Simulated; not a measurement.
# Settings compared: TeRh

input.yaml:

```yaml
crystal:
  lattice:
    - [6.018761, 3.522909, -0.278635]
    - [-1.995119, 3.503623, 0.061872]
    - [1.770309, 3.475174, 5.697358]
  atoms:
    - { symbol: Rh, position: [0.022021, 0.000796, 0.004078] }
    - { symbol: Rh, position: [0.483226, 0.466952, 0.031237] }
    - { symbol: Rh, position: [0.266987, 0.322867, 0.481112] }
    - { symbol: Rh, position: [0.765897, 0.872754, 0.482598] }
    - { symbol: Te, position: [0.994826, 0.363171, 0.289409] }
    - { symbol: Te, position: [0.533553, 0.840289, 0.260927] }
    - { symbol: Te, position: [0.460194, 0.062328, 0.732944] }
    - { symbol: Te, position: [0.952083, 0.601026, 0.777224] }
kpoints:
  mp_grid: { grid: [3, 5, 3], shift: [0.5, 0.0, 0.0] }
magnetization:
  spin_polarized: false
scf:
  occupations: { method: fermi_dirac }
hamiltonian:
  pseudopotentials: { kind: paw }
  xc: pbe
basis:
  ecutwfc: 420
output:
  forces: true
  stress: true
  eigenvalues: true
```

Run with:

```bash
dft run input.yaml --threads 1 --pin off --max-ram 2560MiB --backend cpu --events-out ev --progress --plain --runs-dir out
```

Origin of the cell: a strained cell with displaced atoms, so it need not be a known compound.

The smearing width isn't typed, so it takes its default of 0.1 eV.

Output of this run (shortened):

```
Pseudopotentials: kind: paw
Pseudopotential: Rh, paw, valence charge 17, recommended cutoff 420 eV (normal), Rh.paw
Pseudopotential: Te, paw, valence charge 16, recommended cutoff 420 eV (normal), Te.paw
Functional definition: PBE
  exchange = pbe_x(kappa = kappa, mu = beta*pi^2/3)
  correlation = pbe_c(beta = beta)
Crystal: 8 atoms, lattice volume = 162.939 Å³
Basis set: ecut = 420 eV, 3209 PW (Γ), exchange–correlation on 96×54×96 points (8 copies of the dense FFT grid, shifted against one another)
Bands: 80, of which v1, the nominal top of the filled ones, is band 66 counted from 1 (65 counted from 0)
Symmetry: 1 space group operations
Space group: P1 (ITA 1), of the structure as read, at distance tolerance 5.5e-5 Å
k-points: 23 of 45 (time reversal used)
[… 4 lines left out …]
Initial density: superposition of atomic densities (neutral atoms: chi_scale 0, normalization atom), corrected by the library's trained network
Functional: x = pbe(κ = 0.804, μ = 0.219515), c = pbe(β = 0.066725)
SCF iter   1: F=—  HF=-53531.022241 eV  Δρ=5.90e-3  dr2=7.40e-2  defer=35
SCF iter   2: F=—  HF=-53531.020879 eV  Δρ=3.00e-3  dr2=2.48e-2  defer=55
SCF iter   3: F=—  HF=-53531.018894 eV  Δρ=5.58e-4  dr2=1.69e-3  defer=55
SCF iter   4: F=—  HF=-53531.018672 eV  Δρ=1.91e-4  dr2=1.49e-4  defer=55
SCF iter   5: F=—  HF=-53531.018659 eV  Δρ=8.30e-5  dr2=2.26e-5  defer=55
SCF iter   6: F=—  HF=-53531.018662 eV  Δρ=2.95e-5  dr2=2.18e-6  defer=55
SCF iter   7: F=—  HF=-53531.018663 eV  Δρ=1.33e-5  dr2=4.24e-7  defer=55
SCF iter   8: F=-53531.018663 eV  HF=-53531.018663 eV  Δρ=4.64e-6  dr2=5.70e-8
SCF 1 converged in 8 iterations: F = -53531.018663 eV  dr2 = 5.70e-8
SCF converged after 8 iterations
Free energy (F): -53531.018663 eV
Harris-Foulkes:  -53531.018663 eV  (|F-HF|=1.20e-8)
Internal energy: -53530.830229 eV  (E = F + TS)
E sigma→0 (E₀):  -53530.924446 eV
Entropy (-TS):   -0.188435 eV (-23.554 meV/atom)
Fermi energy:    15.735095 eV
--- Per-component energies (eV) ---
  E_band       = -1431.767469
  E_kinetic    = 3043.272793
  E_local      = -12327.313528  (includes V_loc(G=0)·N_el)
  E_nonlocal   = 193.772691
  E_hartree    = 5909.890283
  E_xc         = -1390.000117
  E_vxc        = -1538.239470  (∫ρ·V_xc dr)
  E_paw        = -33009.572374  (= ΣΔE_a)
  E_vpaw       = -2623.044681  (= ΣTr[D̂ρ^β])
  E_aug_tail   = 0.002863  (compensation charges beyond the density's cutoff)
  E_ewald      = -15950.882840
  E_smearing   = -0.188435  (= −TS)
  Σ components = -53531.018663   (vs F -53531.018663, Δ=0.00e0)
--- Forces (eV/Å), atoms counted from 1 ---
  atom   1  Rh     0.214760    -0.590382    -0.174306
  atom   2  Rh     0.232680    -0.783569    -1.492068
  atom   3  Rh    -0.718429    -2.073044     2.218473
  atom   4  Rh     1.682800    -6.994648     2.800763
  atom   5  Te     1.220753     6.721730    -4.161962
  atom   6  Te    -0.274996     1.933936    -1.462009
  atom   7  Te    -1.813659     1.562085     2.529247
  atom   8  Te    -0.543881     0.223868    -0.258129
  max |Σ_I F_I| component: 2.86e-5 eV/Å
--- Stress (GPa, compression-positive) ---
        6.939986      -1.521340      -0.318387
       -1.521340      16.664984      -9.151151
       -0.318385      -9.151153       9.279850
  P = ⅓ Tr σ = 10.9616 GPa (109.616 kbar)
```

The same input was run again with these changes:

1. `scf.occupations.width` default → 0.05
2. `kpoints.mp_grid.shift` [0.5, 0.0, 0.0] → [0.5, 0.5, 0.5]; `scf.n_extra_bands` default → 2
3. `scf.mixing.preconditioner` default → kerker; `scf.n_extra_bands` default → 2
4. `scf.convergence.dr2_threshold` default → 1.0e-08

```tsv
run	end	SCF iterations	P (GPa)	max force component (eV/Å)	moment (μB)	ΔE(σ→0) (meV/atom)
base	converged	8	10.96	6.995	–	0
1	converged	8	10.83	6.993	–	0.20
2	converged	8	10.92	7.036	–	-1.40
3	converged	11	10.96	6.994	–	-0.02
4	converged	10	10.96	6.995	–	0.00
```

Energies are compared only where functional, datasets, charge and starting cell are the same.

Caveats of the base run: no moments, though an odd count or open d shells may carry them; no spin-orbit coupling, though heavy elements are present; the given cell is far from equilibrium, with atoms too close or a volume far off; the k mesh is coarse if the cell is a metal.

Time of the base run: 22 s on 1 thread of Intel(R) Xeon(R) Platinum 8488C (Sapphire Rapids), with other jobs on the host, peak memory 0.57 GiB, from the program's own first density.
